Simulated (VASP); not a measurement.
# Ca: nudged elastic band

Ca, defect, 15 atoms in the cell. PBE, nudged elastic band; PAW potentials Ca_sv (PBE set).

Path: a Ca atom hops into a neighbouring Ca vacancy; Moving images: 1.

## Input

INCAR.step1:
```
  PREC = Normal
  ENCUT = 300
  EDIFF = 1E-6
  ISMEAR = 1
  SIGMA = 0.1
  LREAL = False
  LASPH = True
  NELM = 100
  ALGO = Normal
  LWAVE = False
  LCHARG = False
  IBRION = 2
  NSW = 100
  ISIF = 2
  EDIFFG = -0.02
  POTIM = 0.5
  KPAR = 8
```

INCAR.step3, as INCAR.step1 but for:
```
- IBRION = 2
- ISIF = 2
- EDIFFG = -0.02
- POTIM = 0.5
+ IBRION = 1
+ POTIM = 0.3
+ EDIFFG = -0.05
+ SPRING = -5
+ IMAGES = 1
```

KPOINTS:
```
k-points
0
Gamma
  3 3 2
```

00/POSCAR:
```
Ca
1.0
    8.3859498400      0.0000000000      0.0000000000
    0.0000000000      8.4069272400      0.0000000000
    0.0000000000      0.0000000000      9.7814098400
Ca
15
Direct
    0.5000000000      0.0000000000      0.2500000000
    0.0000000000      0.5000000000      0.2500000000
    0.0000000000      0.0000000000      0.7500000000
    0.2467880864      0.2465314455      0.4933234198
    0.5000000000      0.5000000000      0.2500000000
    0.5000000000      0.0000000000      0.7500000000
    0.7532119136      0.2465314455      0.4933234198
    0.0000000000      0.5000000000      0.7500000000
    0.2467880864      0.7534685545      0.4933234198
    0.2467880864      0.2465314455      0.0066765802
    0.5000000000      0.5000000000      0.7500000000
    0.7532119136      0.7534685545      0.4933234198
    0.7532119136      0.2465314455      0.0066765802
    0.2467880864      0.7534685545      0.0066765802
    0.7532119136      0.7534685545      0.0066765802
```

01/POSCAR:
```
Ca
1.0
    8.3859498400      0.0000000000      0.0000000000
    0.0000000000      8.4069272400      0.0000000000
    0.0000000000      0.0000000000      9.7814098400
Ca
15
Direct
    0.5067274513      0.0100653135      0.2616749168
    0.0099392154      0.5066013532      0.2616749168
    0.0099392154      0.0100653135      0.7549917499
    0.1333332585      0.1333310363      0.3833366267
    0.5067274513      0.5066013532      0.2616749168
    0.5067274513      0.0100653135      0.7549917499
    0.7599392901      0.2565990561      0.5049950432
    0.0099392154      0.5066013532      0.7549917499
    0.2567273765      0.7600676106      0.5049950432
    0.2567273765      0.2565990561      0.0116716234
    0.5067274513      0.5066013532      0.7549917499
    0.7599392901      0.7600676106      0.5049950432
    0.7599392901      0.2565990561      0.0116716234
    0.2567273765      0.7600676106      0.0116716234
    0.7599392901      0.7600676106      0.0116716234
```

02/POSCAR:
```
Ca
1.0
    8.3859498400      0.0000000000      0.0000000000
    0.0000000000      8.4069272400      0.0000000000
    0.0000000000      0.0000000000      9.7814098400
Ca
15
Direct
    0.5134549026      0.0201306270      0.2733498335
    0.0198784307      0.5132027063      0.2733498335
    0.0198784307      0.0201306270      0.7599834998
    0.0198784307      0.0201306270      0.2733498335
    0.5134549026      0.5132027063      0.2733498335
    0.5134549026      0.0201306270      0.7599834998
    0.7666666667      0.2666666667      0.5166666667
    0.0198784307      0.5132027063      0.7599834998
    0.2666666667      0.7666666667      0.5166666667
    0.2666666667      0.2666666667      0.0166666667
    0.5134549026      0.5132027063      0.7599834998
    0.7666666667      0.7666666667      0.5166666667
    0.7666666667      0.2666666667      0.0166666667
    0.2666666667      0.7666666667      0.0166666667
    0.7666666667      0.7666666667      0.0166666667
```

POSCAR.step1:
```
Ca
1.0
    8.3859498400      0.0000000000      0.0000000000
    0.0000000000      8.4069272400      0.0000000000
    0.0000000000      0.0000000000      9.7814098400
Ca
15
Direct
    0.5000000000      0.0000000000      0.2500000000
    0.0000000000      0.5000000000      0.2500000000
    0.0000000000      0.0000000000      0.7500000000
    0.2500000000      0.2500000000      0.5000000000
    0.5000000000      0.5000000000      0.2500000000
    0.5000000000      0.0000000000      0.7500000000
    0.7500000000      0.2500000000      0.5000000000
    0.0000000000      0.5000000000      0.7500000000
    0.2500000000      0.7500000000      0.5000000000
    0.2500000000      0.2500000000      0.0000000000
    0.5000000000      0.5000000000      0.7500000000
    0.7500000000      0.7500000000      0.5000000000
    0.7500000000      0.2500000000      0.0000000000
    0.2500000000      0.7500000000      0.0000000000
    0.7500000000      0.7500000000      0.0000000000
```

POSCAR.step2:
```
Ca
1.0
    8.3859498400      0.0000000000      0.0000000000
    0.0000000000      8.4069272400      0.0000000000
    0.0000000000      0.0000000000      9.7814098400
Ca
15
Direct
    0.5000000000      0.0000000000      0.2500000000
    0.0000000000      0.5000000000      0.2500000000
    0.0000000000      0.0000000000      0.7500000000
    0.0000000000      0.0000000000      0.2500000000
    0.5000000000      0.5000000000      0.2500000000
    0.5000000000      0.0000000000      0.7500000000
    0.7500000000      0.2500000000      0.5000000000
    0.0000000000      0.5000000000      0.7500000000
    0.2500000000      0.7500000000      0.5000000000
    0.2500000000      0.2500000000      0.0000000000
    0.5000000000      0.5000000000      0.7500000000
    0.7500000000      0.7500000000      0.5000000000
    0.7500000000      0.2500000000      0.0000000000
    0.2500000000      0.7500000000      0.0000000000
    0.7500000000      0.7500000000      0.0000000000
```

Commands (each step's output is kept before the next begins):
```
cat potpaw_PBE.64/Ca_sv/POTCAR > POTCAR
cp INCAR.step1 INCAR
cp POSCAR.step1 POSCAR
mpirun -np 8 vasp_std > vasp.out
cp POSCAR.step2 POSCAR
mpirun -np 8 vasp_std > vasp.out
# 00 and 02 hold the relaxed ends, the second shifted as a whole so that the mean position stays; the images between are interpolated (pair-distance (IDPP))
cp INCAR.step3 INCAR
mpirun -np 8 vasp_std > vasp.out
```

## Result

- Barrier (eV): 0.337
- Barrier of the reverse step (eV): 0.338
- Energy of the second end over the first (eV): 0.000
- Top of the path (share of its length): 0.50
- Length of the path (Å): 3.73
- Steps of the band: 13
- Ionic steps, all stages: 23
- Electronic steps, all stages: 168

Energy along the relaxed band:

| Image | Distance along the path (Å) | Energy above the first end (eV) | Slope along the path (eV/Å) | Largest force across the path (eV/Å) |
|---|---|---|---|---|
| 0 | 0.000 | 0.000 | relaxed end |  |
| 1 | 1.865 | 0.337 | 0.000 | 0.048 |
| 2 | 3.730 | -0.000 | relaxed end |  |

The cell is Ca (16 atoms) with one Ca atom missing.

The two ends have the same energy within 0.01 eV.

Limits: the cell holds 15 atoms, so the vacancy or interstitial meets its own images and the barrier isn't that of a lone defect; the middle image stays on the straight, symmetric line between the sites; a way around it wasn't tried; a single image in the middle can't show two humps with a dip between them, and says nothing of the springs.

VASP 6.6.1 took 424 s on 8 cores (AMD EPYC 9R14 (Zen 4)), a shared host.
